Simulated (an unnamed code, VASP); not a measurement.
# One calculation of TePt, two programs

INCAR

```
PREC     = Accurate       # precision mode
ENCUT    = 520            # plane-wave cutoff, eV
EDIFF    = 1E-6           # SCF threshold, eV
ISMEAR   = 0              # smearing method
SIGMA    = 0.05           # smearing width, eV
LREAL    = F              # projectors in reciprocal space
LASPH    = T              # aspherical terms in the spheres
NELM     = 60             # most SCF steps
ALGO     = Normal         # electronic algorithm
ISIF     = 2              # what is computed and relaxed
LWAVE    = F              # write WAVECAR
LCHARG   = T              # write CHGCAR
ISPIN    = 2              # spin polarisation
MAGMOM   = 0.5 0          # initial moments
LORBIT   = 11             # projections on sites
LMAXMIX  = 4              # l up to which the mixer works
LDAU     = T              # DFT+U
LDAUTYPE = 2            
LDAUL    = 2 -1           # shell
LDAUU    = 7 0            # U, eV
LDAUJ    = 0 0          
LDAUPRINT= 1            
GGA      = PS             # functional
LELF     = T              # ELF
LVHAR    = T
```

File KPOINTS:

```
regular mesh
0
Gamma
  5 5 5
```

POSCAR

```
TePt
1.0
    0.0000000000      3.2450425500      3.2450425500
    3.2450425500      0.0000000000      3.2450425500
    3.2450425500      3.2450425500      0.0000000000
Pt Te
1 1
Direct
    0.0000000000      0.0000000000      0.0000000000
    0.2500000000      0.2500000000      0.2500000000
```

Contents of input.yaml:

```yaml
crystal:
  lattice:
    - [0.0, 3.24504255, 3.24504255]
    - [3.24504255, 0.0, 3.24504255]
    - [3.24504255, 3.24504255, 0.0]
  atoms:
    - { symbol: Pt, position: [0.0, 0.0, 0.0], spin: 0.5 }
    - { symbol: Te, position: [0.25, 0.25, 0.25] }
hamiltonian:
  xc: pbesol
  pseudopotentials: { kind: paw }
  hubbard: { sites: [{ species: Pt, l: d, u_eff: 7.0 }] }
magnetization:
  spin_polarized: true
kpoints:
  mp_grid: { grid: [5, 5, 5] }
scf:
  occupations: { method: gaussian, width: 0.05 }
output:
  forces: true
  stress: true
  eigenvalues: true
  write_density: true
  write_potential: true
  elf: true
  volumetric_format: npy
```

Measurements of this composition are mostly on another form, of space group No. 166.

Alike in both runs: task single point; functional PBEsol; k mesh 5 × 5 × 5; occupations gaussian, width 0.05 eV; collinear spin, ferromagnetic start; Hubbard terms Pt d U = 7 eV.

```csv
,VASP,unnamed code
version,VASP 6.6.1,unnamed code
potentials or method,"VASP PAW PBE potentials, release 64 (Pt, Te)",unnamed-code PAW
plane-wave cutoff (eV),520,420
valence electrons in the cell,16,34
```

|  | VASP | unnamed code | unnamed code less VASP |
| --- | --- | --- | --- |
| gap on the k mesh at the Fermi level (eV) | none | none | - |
| pressure (GPa) | -14.3 | -12.2 | +2.08 |
| net moment per atom (μB) | 0.03 | 0.00 | -0.026 |
| size of the moment on the site where the two differ most (μB) | 0.03 | 0.00 | -0.030 |

Site moments also hang on the region over which each program counts them. The programs project onto different local orbitals, so the same U acts differently. A gap of «none» marks a metal or a gap that the smearing closes. The two sets of potentials don't hold the same shells in valence.

Caveats: the U is typed as a test and isn't derived for this compound; the PAW data sets were made with another functional, which shifts forces and pressure a little (VASP); the magnetic or orbital state may not be the lowest (unnamed code); the PAW data sets come from PBE, with cores solved anew for the run's functional, which leaves a small shift of forces and pressure (unnamed code); the starting moments weren't kept (unnamed code). Spin-orbit coupling is left out, which matters for the levels of Pt, Te. The state reached can hang on the start; a lower one may exist.

Run times:

- unnamed code: 6.6 s of wall time on 2 threads of an Arm Neoverse V1, started by `dft run input.yaml --threads 2 --pin off --max-ram 5632MiB --backend cpu --events-out ev --progress --plain --runs-dir out`.

Each run was timed once on a host shared with other jobs, which can slow it. A time includes anything else that the run computed. The unnamed code was a development build. These times show the scale of the cost.
